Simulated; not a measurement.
# C(111) with Cl on 25 % of the top atoms and H on the rest: bands and core levels

Wanted: the XPS lines and the band structure of C(111) with Cl on 25 % of the top atoms and H on the rest.

Program: an electronic-structure code. Level of theory: DFT, PBE, plane-wave PAW, scalar-relativistic; PAW set soft_1, in the first sound run; inputs show where later runs differ. Results are calculated unless marked as measured.

## Step 1: The starting structure

The cell holds 32 atoms: 1 Cl, 7 H and 24 C. Cell: a = 5.044 Å, b = 5.044 Å, c = 21.474 Å, α = 90.0°, β = 90.0°, γ = 60.0°. It derives from C. How the cell was made: terminated face; group: Cl; share of top atoms: 0.25; rest: H; oxygen in back bonds: 0; lower face: H. Regions: ad, 4 atoms (1 Cl and 3 H); L1, 4 atoms (4 C); L2, 4 atoms (4 C); L3, 4 atoms (4 C); mid, 4 atoms (4 C); rest, 12 atoms (8 C and 4 H). Vacuum lies along c.

## Step 2: Relaxing the atoms

Levels and vacuum steps follow bond lengths, so the atoms are relaxed first. 12 atoms are held to stand for the bulk. A dipole correction cancels the field between unlike faces.

The input, input.yaml:

```yaml
crystal:
  lattice:
    - [5.044499777, 0.0, 0.0]
    - [2.5222498885, 4.3686649563, 0.0]
    - [0.0, 0.0, 21.4736689229]
  atoms:
    - { symbol: Cl, position: [0.0, 0.0, 0.674019376] }
    - { symbol: H, position: [0.5, 0.0, 0.640955627] }
    - { symbol: H, position: [0.0, 0.5, 0.640955627] }
    - { symbol: H, position: [0.5, 0.5, 0.640955627] }
    - { symbol: C, position: [0.0, 0.0, 0.593455593] }
    - { symbol: C, position: [0.5, 0.0, 0.593455593] }
    - { symbol: C, position: [0.0, 0.5, 0.593455593] }
    - { symbol: C, position: [0.5, 0.5, 0.593455593] }
    - { symbol: C, position: [0.833333333, 0.333333333, 0.56947962] }
    - { symbol: C, position: [0.333333333, 0.333333333, 0.56947962] }
    - { symbol: C, position: [0.833333333, 0.833333333, 0.56947962] }
    - { symbol: C, position: [0.333333333, 0.833333333, 0.56947962] }
    - { symbol: C, position: [0.833333333, 0.333333333, 0.497551702] }
    - { symbol: C, position: [0.333333333, 0.333333333, 0.497551702] }
    - { symbol: C, position: [0.833333333, 0.833333333, 0.497551702] }
    - { symbol: C, position: [0.333333333, 0.833333333, 0.497551702] }
    - { symbol: C, position: [0.166666667, 0.166666667, 0.473575729] }
    - { symbol: C, position: [0.666666667, 0.166666667, 0.473575729] }
    - { symbol: C, position: [0.166666667, 0.666666667, 0.473575729] }
    - { symbol: C, position: [0.666666667, 0.666666667, 0.473575729] }
    - { symbol: C, position: [0.166666667, 0.166666667, 0.40164781] }
    - { symbol: C, position: [0.666666667, 0.166666667, 0.40164781] }
    - { symbol: C, position: [0.166666667, 0.666666667, 0.40164781] }
    - { symbol: C, position: [0.666666667, 0.666666667, 0.40164781] }
    - { symbol: C, position: [0.0, 0.0, 0.377671838] }
    - { symbol: C, position: [0.5, 0.0, 0.377671838] }
    - { symbol: C, position: [0.0, 0.5, 0.377671838] }
    - { symbol: C, position: [0.5, 0.5, 0.377671838] }
    - { symbol: H, position: [0.0, 0.0, 0.325980624] }
    - { symbol: H, position: [0.5, 0.0, 0.325980624] }
    - { symbol: H, position: [0.0, 0.5, 0.325980624] }
    - { symbol: H, position: [0.5, 0.5, 0.325980624] }
kpoints:
  mp_grid: { grid: [6, 6, 1] }
scf:
  occupations: { method: fermi_dirac, width: 0.02 }
  n_extra_bands: 23
hamiltonian:
  xc: pbe
  pseudopotentials: { kind: paw, paw: { folder: soft_1 } }
output:
  forces: true
  write_potential: true
  volumetric_format: []
efield:
  axis: 3
  dipole_correction: true
relax:
  f_tol: 0.03
  max_steps: 70
  constraints: [{ sites: [20, 21, 22, 23, 24, 25, 26, 27, 28, 29, 30, 31] }]
```

Started as:

```console
$ dft run input.yaml --threads 4 --pin off --max-ram 11264MiB --backend cpu --events-out ev --progress --plain --runs-dir out
```

Numbers of over 12 decimals in the logs are rounded to 6 here.

The program printed:

```text
scf.n_extra_bands = 23 over 55 filled bands (N_el = 110.0): the run solves 78 bands
Engine: dft, x86_64-unknown-linux-gnu
Pseudopotentials: kind: paw
Pseudopotential: Cl, paw, valence charge 7, recommended cutoff 420 eV (normal), soft_1/Cl.paw
Pseudopotential: H, paw, valence charge 1, recommended cutoff 420 eV (normal), soft_1/H.paw
Pseudopotential: C, paw, valence charge 4, recommended cutoff 420 eV (normal), soft_1/C.paw
Functional definition: PBE
  parameter kappa = 0.804
  parameter beta = 0.066725
  exchange = pbe_x(kappa = kappa, mu = beta*pi^2/3)
  correlation = pbe_c(beta = beta)
Crystal: 32 atoms, lattice volume = 473.231 Å³
Basis set: ecut = 420 eV, 9317 PW (Γ), exchange–correlation on 72×72×288 points (8 copies of the dense FFT grid, shifted against one another)
Bands: 78, of which v1, the nominal top of the filled ones, is band 55 counted from 1 (54 counted from 0)
Symmetry: 6 space group operations
Space group: P3m1 (ITA 156), of the structure as read, at distance tolerance 7.8e-5 Å
k-points: 7 of 36 (time reversal used)
Non-local potential: Cl, projectors of the file, l = 0: 2, l = 1: 2, l = 2: 1
Non-local potential: H, projectors of the file, l = 0: 2, l = 1: 1
Non-local potential: C, projectors of the file, l = 0: 2, l = 1: 2, l = 2: 1
PAW form: soft (Blöchl's): semilocal exchange-correlation on the pseudo side does not see the compensation charge
PAW one-centre angular grid: Cl, 110 points (default); XC on 64 Gauss nodes
PAW one-centre angular grid: H, 110 points (default); XC on 64 Gauss nodes
PAW one-centre angular grid: C, 110 points (default); XC on 64 Gauss nodes
Initial density: superposition of atomic densities (neutral atoms: chi_scale 0, normalization atom)
Initial wavefunctions: pseudopotential atomic-orbital guess
Functional: x = pbe(κ = 0.804, μ = 0.219515), c = pbe(β = 0.066725)
SCF iter   1: F=—  HF=-7223.709402 eV  |F-HF|=—  |Δ(HF+E_count)|=         —  Δρ=8.79e-2  dr2=3.39e1  ethr=3.10e-3  p=-0.000 e·Å  D=-2.52e-7 V/Å  ΔV_dip=0.00 eV  dr2_dipole=3.39e-6  V_vac-E_F(+/−)=6.63/6.63 eV  ⟨swp⟩=10.0  Hψ=3582  notcnv=0  defer=35
efield: sawtooth ramp at fractional position 0.9500 (placed from the atoms, in the widest stretch of the axis that holds none; the zero of the levels goes with the place), width 0.1000; the density the first Hamiltonian is built on has a dipole p = -0.000 e·Å; the dipole correction subtracts the counter field D = -2.52e-7 V/Å, which shifts the + side's vacuum level by +0.00 eV against the − side's; the planar-averaged density in the ramp window peaks in size at 2.7e-6 e/Å³
preconditioner: auto → Resta (q_TF=auto, 2.139 Å⁻¹)  ε∞=2.2  [insulator: Δε(μ)=5.197 eV  Ē_g=16.345 eV  σ=0.020 eV  W_gap=1.00  n_scr=80 (ndim 8)  ℏωp=17.9 eV  f_vac=0.544  D(μ)=0.00/eV (n_scr^D=0)  ε∞_Penn≈2.2  vacuum switching on, ρ_ref=1.9e-2 e/Å³]
SCF iter   2: F=—  HF=-7213.781659 eV  |F-HF|=—  |Δ(HF+E_count)|=    9.93e0  Δρ=4.16e-2  dr2=5.85e0  ethr=3.10e-3  p=-0.026 e·Å  D=-9.86e-3 V/Å  ΔV_dip=0.21 eV  dr2_dipole=1.19e-2  V_vac-E_F(+/−)=3.80/3.59 eV  ⟨swp⟩=7.6  Hψ=1182  notcnv=0  defer=127
SCF iter   3: F=—  HF=-7212.103117 eV  |F-HF|=—  |Δ(HF+E_count)|=    1.68e0  Δρ=7.94e-3  dr2=3.40e-1  ethr=3.10e-3  p=-0.183 e·Å  D=-6.98e-2 V/Å  ΔV_dip=1.50 eV  dr2_dipole=1.54e-2  V_vac-E_F(+/−)=3.85/2.35 eV  ⟨swp⟩=8.3  Hψ=1489  notcnv=0  defer=127
SCF iter   4: F=—  HF=-7212.069656 eV  |F-HF|=—  |Δ(HF+E_count)|=   3.35e-2  Δρ=2.42e-3  dr2=2.69e-2  ethr=3.09e-4  p=-0.103 e·Å  D=-3.96e-2 V/Å  ΔV_dip=0.85 eV  dr2_dipole=3.85e-3  V_vac-E_F(+/−)=3.06/2.21 eV  ⟨swp⟩=9.9  Hψ=1511  notcnv=0  defer=129
SCF iter   5: F=—  HF=-7212.073438 eV  |F-HF|=—  |Δ(HF+E_count)|=   3.78e-3  Δρ=8.92e-4  dr2=3.09e-3  ethr=2.45e-5  p=-0.141 e·Å  D=-5.40e-2 V/Å  ΔV_dip=1.16 eV  dr2_dipole=5.18e-4  V_vac-E_F(+/−)=3.35/2.19 eV  ⟨swp⟩=7.9  Hψ=1045  notcnv=0  defer=129
SCF iter   6: F=—  HF=-7212.074755 eV  |F-HF|=—  |Δ(HF+E_count)|=   1.32e-3  Δρ=2.80e-4  dr2=3.56e-4  ethr=2.81e-6  p=-0.128 e·Å  D=-4.91e-2 V/Å  ΔV_dip=1.05 eV  dr2_dipole=6.09e-5  V_vac-E_F(+/−)=3.29/2.23 eV  ⟨swp⟩=5.0  Hψ=1015  notcnv=0  defer=125
SCF iter   7: F=—  HF=-7212.074966 eV  |F-HF|=—  |Δ(HF+E_count)|=   2.11e-4  Δρ=8.92e-5  dr2=3.02e-5  ethr=3.23e-7  p=-0.132 e·Å  D=-5.06e-2 V/Å  ΔV_dip=1.09 eV  dr2_dipole=3.97e-6  V_vac-E_F(+/−)=3.31/2.22 eV  ⟨swp⟩=3.0  Hψ=916  notcnv=0  defer=125
SCF iter   8: F=-7212.074991 eV  HF=-7212.074990 eV  |F-HF|=1.02e-6  |Δ(HF+E_count)|=   2.42e-5  Δρ=2.87e-5  dr2=2.91e-6  ethr=2.05e-8  p=-0.131 e·Å  D=-5.02e-2 V/Å  ΔV_dip=1.08 eV  dr2_dipole=6.11e-8  V_vac-E_F(+/−)=3.30/2.22 eV  ⟨swp⟩=12.9  Hψ=5432  notcnv=0
SCF 1 converged in 8 iterations: F = -7212.074991 eV  dr2 = 2.91e-6
  greatest PAW one-centre occupation: 0.904 electrons in one spin orbital (limit 2), on the Cl atom at site 0 (counted from 0), in its partial waves of l = 0
relax step   1: F+E_penalty+E_count = -7212.07499103 eV  Δ(F+E_penalty+E_count) = +0.000e0 eV  max|allowed force component| = 3.727e0 eV/Å  Δτ_max = 0.0000 Å  (8 SCF iters, dr2 threshold 2.25e-5 eV, accepted)
Initial density: handed on by an earlier stage of this run
Initial wavefunctions: those handed on with the density
iter 1 solved again at ethr=6.82e-5 eV; its pass at ethr=3.10e-3 eV (dr2=7.50e-2 eV) is discarded
SCF iter   1: F=—  HF=-7212.489357 eV  |F-HF|=—  |Δ(HF+E_count)|=         —  Δρ=4.65e-3  dr2=6.60e-2  ethr=6.82e-5  p=-0.131 e·Å  D=-5.02e-2 V/Å  ΔV_dip=1.08 eV  dr2_dipole=4.62e-4  V_vac-E_F(+/−)=3.31/2.23 eV  ⟨swp⟩=3.9  Hψ=2204  notcnv=0  defer=129
efield: sawtooth ramp at fractional position 0.9500 (handed on by an earlier solve), width 0.1000; the density the first Hamiltonian is built on has a dipole p = -0.131 e·Å; the dipole correction subtracts the counter field D = -5.02e-2 V/Å, which shifts the + side's vacuum level by +1.08 eV against the − side's; the planar-averaged density in the ramp window peaks in size at 5.7e-6 e/Å³
preconditioner: auto → Resta (q_TF=auto, 2.139 Å⁻¹)  ε∞=2.4  [insulator: Δε(μ)=2.859 eV  Ē_g=15.363 eV  σ=0.020 eV  W_gap=1.00  n_scr=80 (ndim 8)  ℏωp=17.9 eV  f_vac=0.563  D(μ)=0.00/eV (n_scr^D=0)  ε∞_Penn≈2.4  vacuum switching on, ρ_ref=1.7e-2 e/Å³]
SCF iter   2: F=—  HF=-7212.473188 eV  |F-HF|=—  |Δ(HF+E_count)|=   1.62e-2  Δρ=1.94e-3  dr2=7.59e-3  ethr=6.00e-5  p=-0.144 e·Å  D=-5.52e-2 V/Å  ΔV_dip=1.18 eV  dr2_dipole=3.19e-5  V_vac-E_F(+/−)=3.42/2.23 eV  ⟨swp⟩=6.0  Hψ=884  notcnv=0  defer=125
[...]
preconditioner: auto → Resta (q_TF=auto, 2.139 Å⁻¹)  ε∞=2.4  [insulator: Δε(μ)=2.866 eV  Ē_g=15.121 eV  σ=0.020 eV  W_gap=1.00  n_scr=80 (ndim 8)  ℏωp=17.9 eV  f_vac=0.560  D(μ)=0.00/eV (n_scr^D=0)  ε∞_Penn≈2.4  vacuum switching on, ρ_ref=1.7e-2 e/Å³]
SCF iter   2: F=—  HF=-7212.574563 eV  |F-HF|=—  |Δ(HF+E_count)|=   1.05e-4  Δρ=3.74e-5  dr2=2.98e-6  ethr=2.18e-8  p=-0.186 e·Å  D=-7.13e-2 V/Å  ΔV_dip=1.53 eV  dr2_dipole=1.30e-7  V_vac-E_F(+/−)=3.79/2.25 eV  ⟨swp⟩=2.1  Hψ=1010  notcnv=0  defer=124
SCF iter   3: F=—  HF=-7212.574563 eV  |F-HF|=—  |Δ(HF+E_count)|=   8.12e-8  Δρ=1.64e-5  dr2=5.29e-7  ethr=2.71e-9  p=-0.187 e·Å  D=-7.14e-2 V/Å  ΔV_dip=1.53 eV  dr2_dipole=2.04e-8  V_vac-E_F(+/−)=3.79/2.25 eV  ⟨swp⟩=2.6  Hψ=883  notcnv=0  defer=124
SCF iter   4: F=-7212.574563 eV  HF=-7212.574563 eV  |F-HF|=3.72e-8  |Δ(HF+E_count)|=   9.03e-8  Δρ=2.60e-6  dr2=4.30e-8  ethr=9.09e-11  p=-0.187 e·Å  D=-7.14e-2 V/Å  ΔV_dip=1.53 eV  dr2_dipole=1.40e-8  V_vac-E_F(+/−)=3.79/2.25 eV  ⟨swp⟩=11.0  Hψ=4170  notcnv=0
SCF 7 converged in 4 iterations: F = -7212.574563 eV  dr2 = 4.30e-8
relax step   7: F+E_penalty+E_count = -7212.57456314 eV  Δ(F+E_penalty+E_count) = -1.302e-4 eV  max|allowed force component| = 9.422e-4 eV/Å  Δτ_max = 0.0011 Å  (4 SCF iters, accepted)
NSCF: frozen V_eff on 7 k-points
the band table was solved once a step of the walk had ended and its energy, with any forces and stress, was formed, with the checks that follow a solve (4530 applications of the Hamiltonian). They found nothing against the state; the energy, forces and stress were not computed again (output.eigenvalues in the input reference)
WARN: The output density's exchange-correlation potential varies sharply where the density is thin. Do not read a vacuum level from v_tot or v_xc, or from such a field of the output density. On a cell that repeats whose density bears no net charge and no dipole along the vacuum's axis use v_es (v_loc + v_h of the components); under efield.dipole_correction with no amplitude use v_es + v_field, which holds any externa [...]
SCF converged after 4 iterations
Free energy (F): -7212.574563 eV
Harris-Foulkes:  -7212.574563 eV  (|F-HF|=3.72e-8)
Internal energy: -7212.574563 eV  (E = F + TS)
E sigma→0 (E₀):  -7212.574563 eV
Fermi energy:    2.636902 eV
Dipole field:    D = -0.071457 V/Å  (p = -0.186876 e·Å, saw-weighted, corrected)
Work function:   Φ+ = 3.7879 eV   Φ− = 2.2535 eV
Levels:          The Fermi level and band energies are counted from a zero that moves with the ramp; work functions are not
--- Per-component energies (eV) ---
  E_band       = -770.153381
  E_kinetic    = 2400.139566
  E_local      = -79602.090451  (includes V_loc(G=0)·N_el)
  E_nonlocal   = 586.651567
  E_hartree    = 38823.612929
  E_xc         = -1313.209759
  E_vxc        = -1608.487483  (∫ρ·V_xc dr)
  E_paw        = -3062.625814  (= ΣΔE_a)
  E_vpaw       = -193.005637  (= ΣTr[D̂ρ^β])
  E_aug_tail   = -0.006803  (compensation charges beyond the density's cutoff)
  E_efield     = 0.006677  (sawtooth field / dipole correction)
  E_vefield    = -0.591972  (∫n·V_field dr)
  E_ewald      = 34954.947524
  E_smearing   = -0.000000  (= −TS)
  E_closure    = 0.000000  (closes the sum)
  Σ components = -7212.574563   (vs F -7212.574563, Δ=0.00e0)
--- Forces (eV/Å), atoms counted from 1 ---
  atom   1  Cl    -0.00000000    -0.00000000     0.00020293
  atom   2  H     -0.00000000    -0.00065248     0.00000780
  atom   3  H     -0.00056507     0.00032624     0.00000780
  atom   4  H      0.00056507     0.00032624     0.00000780
  atom   5  C      0.00000000     0.00000000    -0.00068331
  atom   6  C     -0.00000000     0.00052683    -0.00040012
  atom   7  C      0.00045625    -0.00026341    -0.00040012
  atom   8  C     -0.00045625    -0.00026341    -0.00040012
  atom   9  C      0.00000000    -0.00014203     0.00048490
  atom  10  C      0.00000000    -0.00000000     0.00047043
  atom  11  C      0.00012300     0.00007101     0.00048490
  atom  12  C     -0.00012300     0.00007101     0.00048490
  atom  13  C     -0.00000000     0.00004727    -0.00043184
  atom  14  C     -0.00000000     0.00000000    -0.00094219
  atom  15  C     -0.00004094    -0.00002363    -0.00043184
  atom  16  C      0.00004094    -0.00002363    -0.00043184
  atom  17  C      0.00007213     0.00004164     0.00026008
  atom  18  C     -0.00007213     0.00004164     0.00026008
  atom  19  C      0.00000000    -0.00008329     0.00026008
  atom  20  C      0.00000000    -0.00000000     0.00024870
  atom  21  C     -0.01545432    -0.00892255    -0.91868817
  atom  22  C      0.01545432    -0.00892255    -0.91868817
  atom  23  C     -0.00000000     0.01784511    -0.91868817
  atom  24  C     -0.00000000     0.00000000    -0.80544664
  atom  25  C      0.00000000    -0.00000000     0.75396998
  atom  26  C      0.00000000     0.00530162     0.78719942
  atom  27  C      0.00459134    -0.00265081     0.78719942
  atom  28  C     -0.00459134    -0.00265081     0.78719942
  atom  29  H      0.00000000     0.00000000     0.10982199
  atom  30  H      0.00000000    -0.00396458     0.11246406
  atom  31  H     -0.00343342     0.00198229     0.11246406
  atom  32  H      0.00343342     0.00198229     0.11246406
  max |Σ_I F_I| component: 3.30e-4 eV/Å
--- Band table (eV; the first three rows and the last of 7) ---
  k-point 0: bands = [... 51 lower, 0.1551, 0.1551, 1.1971, 1.1971, 4.0629, 4.7226, 5.6016, 6.1196, ... 19 higher]
  k-point 1: bands = [... 51 lower, -0.2325, -0.1522, 0.4862, 0.9384, 4.2342, 4.8023, 5.8089, 6.1985, ... 19 higher]
  k-point 2: bands = [... 51 lower, -1.0018, -0.8619, -0.2399, 0.2865, 4.7245, 4.8990, 6.2949, 6.4150, ... 19 higher]
  k-point 6: bands = [... 51 lower, -1.2376, -0.7307, -0.4970, -0.2877, 5.0106, 6.0311, 6.0319, 6.0345, ... 19 higher]
--- Relaxed structure (7 steps of the walk, 6 accepted, 0 SCFs on fresh bases) ---
  F+E_penalty+E_count = -7212.57456314 eV   max|allowed force component| = 9.422e-4 eV/Å
  atoms:
    - { symbol: Cl, position: [3.477108977681095e-18, 0, 0.679537] }
    - { symbol: H, position: [0.499943, 0.000113446, 0.643882] }
    - { symbol: H, position: [0.000113446, 0.499943, 0.643882] }
    - { symbol: H, position: [0.499943, 0.499943, 0.643882] }
    - { symbol: C, position: [-4.955565848736121e-19, 0, 0.592669] }
    - { symbol: C, position: [0.499716, 0.000567843, 0.592677] }
    - { symbol: C, position: [0.000567843, 0.499716, 0.592677] }
    - { symbol: C, position: [0.499716, 0.499716, 0.592677] }
    - { symbol: C, position: [0.832869, 0.334262, 0.570211] }
    - { symbol: C, position: [0.333333, 0.333333, 0.569586] }
    - { symbol: C, position: [0.832869, 0.832869, 0.570211] }
    - { symbol: C, position: [0.334262, 0.832869, 0.570211] }
    - { symbol: C, position: [0.833893, 0.332213, 0.497624] }
    - { symbol: C, position: [0.333333, 0.333333, 0.497538] }
    - { symbol: C, position: [0.833893, 0.833893, 0.497624] }
    - { symbol: C, position: [0.332213, 0.833893, 0.497624] }
    - { symbol: C, position: [0.166688, 0.166688, 0.473585] }
    - { symbol: C, position: [0.666625, 0.166688, 0.473585] }
    - { symbol: C, position: [0.166688, 0.666625, 0.473585] }
    - { symbol: C, position: [0.666667, 0.666667, 0.473934] }
    - { symbol: C, position: [0.166667, 0.166667, 0.40164781] }
    - { symbol: C, position: [0.666667, 0.166667, 0.40164781] }
    - { symbol: C, position: [0.166667, 0.666667, 0.40164781] }
    - { symbol: C, position: [0.666667, 0.666667, 0.40164781] }
    - { symbol: C, position: [0.0, 0.0, 0.377671838] }
    - { symbol: C, position: [0.5, 0.0, 0.377671838] }
    - { symbol: C, position: [0.0, 0.5, 0.377671838] }
    - { symbol: C, position: [0.500000, 0.5, 0.377671838] }
    - { symbol: H, position: [0.0, 0.0, 0.325980624] }
    - { symbol: H, position: [0.5, 0.0, 0.325980624] }
    - { symbol: H, position: [0.0, 0.5, 0.325980624] }
    - { symbol: H, position: [0.500000, 0.5, 0.325980624] }
```

The job ended after 2.2 min (4 threads of Intel Xeon at 2.50GHz (Skylake/Cascade Lake), shared host; peak memory 1.1 GiB).

Step by step:

```tsv
step	energy less that of the first step (eV)	largest force component (eV/Å)
1	0.0000	3.7268
2	-0.3968	1.4840
3	-0.4872	0.6688
4	-0.3881	1.4071
5	-0.4992	0.1023
6	-0.4994	0.0423
7	-0.4996	0.0009
```

Relaxation step 4 was tried and not accepted.

Forces are held to the 6 operations that the run works with; a distortion that breaks them can't arise in this run.

The atoms that moved most (Å):

```tsv
atom	dx	dy	dz	length
Cl1	0.000	0.000	0.118	0.118
H4	0.000	0.000	0.063	0.063
H2	0.000	0.000	0.063	0.063
H3	0.000	0.000	0.063	0.063
C7	0.002	-0.001	-0.017	0.017
C6	0.000	0.002	-0.017	0.017
C8	-0.002	-0.001	-0.017	0.017
C5	0.000	0.000	-0.017	0.017
```

This step gave:

| Property | Result |
| --- | --- |
| free energy | -7212.5746 eV |
| Fermi energy | 2.637 eV |
| symmetry operations | 6 |
| gap on the k-mesh | 2.866 eV |
| ionisation potential, upper face | 5.227 eV |
| upper vacuum level less the lowest empty level (Kohn–Sham affinity) | 2.361 eV |
| ionisation potential, lower face | 3.694 eV |

The relaxation ends 16 meV an atom lower, with a largest force component of 9.4e-4 eV/Å on the free atoms.

(Continued in part 2 of 4.)

[Logs are printed without paths, hosts, clocks, repeated set-up lines and the standing remarks that a program may print on its own settings, such as how far it seeks lower states.]

[Hosts, paths, dates, database ids (printed as entryN), source tags and the programs' standing remarks are cut or masked in the printed files.]

[Maps of the electrostatic potential energy from the program leave out the sawtooth potential of an applied field or a dipole correction, so their vacuum need not be flat; work functions include it.]
